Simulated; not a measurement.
**Energy, volume and coordination in LuAl₃N₄**

These are results of DFT PBE, scalar-relativistic, plane waves, PAW, not measurements. All cells share a 420 eV cutoff and Γ-centred k meshes spaced at most about 0.3 Å⁻¹ (2π included). No spin polarisation.

All energies are static (0 K, no zero-point motion). Rows are sorted by volume; energies count from the lowest form computed. Coordination counts N atoms around Al and Lu (those within 1.25 times the shortest such distance or 1.15 times the sum of covalent radii; a plus sign parts nearer from farther groups).

| row | form | source | atoms | coordination | V (Å³/atom) | gap on mesh (eV) | ΔE (meV/atom) |
| --- | --- | --- | --- | --- | --- | --- | --- |
| 1 | P3m1 | invented | 8 | Lu 3+3, Al 4 | 11.7 | 2.87 | ? |
| 2 | Pmn2_1 | invented | 16 | Lu 4+1, Al 4 | 12.0 | 3.21 | 0 |
| 3 | Pmm2 | invented | 8 | Lu 4, Al 4 | 12.0 | 2.22 | 75 |
| 4 | I-42m | invented | 8 | Lu 4, Al 4 | 12.1 | 2.66 | 73 |
| 5 | P6_3mc | invented | 16 | Lu 4+1, Al 4 | 12.1 | 3.07 | 28 |
| 6 | P3m1 | invented | 8 | Lu 3+1, Al 4 | 12.1 | 2.72 | 79 |

The cell of row 1:

Space group P3m1 (No. 156). a = 3.204 Å, b = 3.204 Å, c = 10.502 Å, α = 90.00°, β = 90.00°, γ = 120.00°
```tsv
atom	site	symmetry	x	y	z
Lu	1a	3m.	0.0000	0.0000	0.9024
Al	1b	3m.	0.3333	0.6667	0.6545
Al	1b	3m.	0.3333	0.6667	0.1780
Al	1c	3m.	0.6667	0.3333	0.4166
N	1b	3m.	0.3333	0.6667	0.4760
N	1b	3m.	0.3333	0.6667	0.0000
N	1c	3m.	0.6667	0.3333	0.2378
N	1c	3m.	0.6667	0.3333	0.7212
```

Task: Estimate the missing energy, and say where the row ranks.

Result: 51 meV/atom, which puts it above row 5 and below row 4. Counting N atoms around Al and Lu, row 1 has Lu 3+3, Al 4 and the lowest form (row 2) has Lu 4+1, Al 4.

An observed structure of this formula, if there is one, may be missing.

Kohn–Sham gaps at this level usually fall short of measured ones. Cells relaxed within their symmetry can be saddle points. Some types were kept out of the candidates beforehand, so the set may lack a known form.
